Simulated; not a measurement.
All numbers below come from an electronic-structure code, DFT PBE, scalar-relativistic, plane waves, PAW. Settings: cutoff 420 eV, Γ-centred meshes spaced at most about 0.3 Å⁻¹, and about 0.25 Å⁻¹ or finer for metals (2π included), Gaussian smearing. No spin polarisation in the final relaxations.

These are static total energies at zero pressure.

Compare these two cells of Ir4Ru, each relaxed at this level.

A.

```
CELL_PARAMETERS angstrom
-3.04885 3.04885 1.92836
3.04885 -3.04885 1.92836
3.04885 3.04885 -1.92836
ATOMIC_POSITIONS crystal
Ru 0.50000 0.50000 0.00000
Ir 0.89870 0.70112 0.59982
Ir 0.29888 0.89870 0.19758
Ir 0.70112 0.10130 0.80242
Ir 0.10130 0.29888 0.40018
```

B.

```
CELL_PARAMETERS angstrom
2.74446 0.00000 0.00000
-1.37223 2.37677 0.00000
0.00000 0.00000 22.06516
ATOMIC_POSITIONS crystal
Ru 0.33333 0.66667 0.75000
Ru 0.66667 0.33333 0.25000
Ir 0.33333 0.66667 0.94950
Ir 0.33333 0.66667 0.15235
Ir 0.33333 0.66667 0.34765
Ir 0.33333 0.66667 0.55050
Ir 0.66667 0.33333 0.05050
Ir 0.66667 0.33333 0.44950
Ir 0.66667 0.33333 0.65235
Ir 0.66667 0.33333 0.84765
```

Task: Which form is favoured at zero pressure, and by what margin per atom?

Result: A is lower, by 53 meV/atom. A has Ru and Ir ordered on fcc sites, space group I4/m (No. 87), 14.3 Å³/atom and no gap on its mesh; B has Ru and Ir ordered on hcp sites, space group P6_3/mmc (No. 194), 14.4 Å³/atom and no gap. Counting all near atoms (those within 1.25 times the shortest distance at each site), A and B both have Ru 12, Ir 12. Both come from invented guesses.

These runs have no spin–orbit coupling, which can matter for Ir. With atoms moved at random, I4/m came back. Other cells relaxed within their symmetry can be saddle points.

Of two of the runs behind this (PBE cell relaxation; inputs of 5 to 10 atoms), the shorter needed 3.2 min of wall time and the longer 6.5 min, on one thread of Intel Xeon at 2.7 GHz. Launch command: `dft run input.yaml --threads 1 --pin off --max-ram 2560MiB --backend cpu --events-out ev --progress --plain --runs-dir out`. The hosts were shared, and the program was a development build.
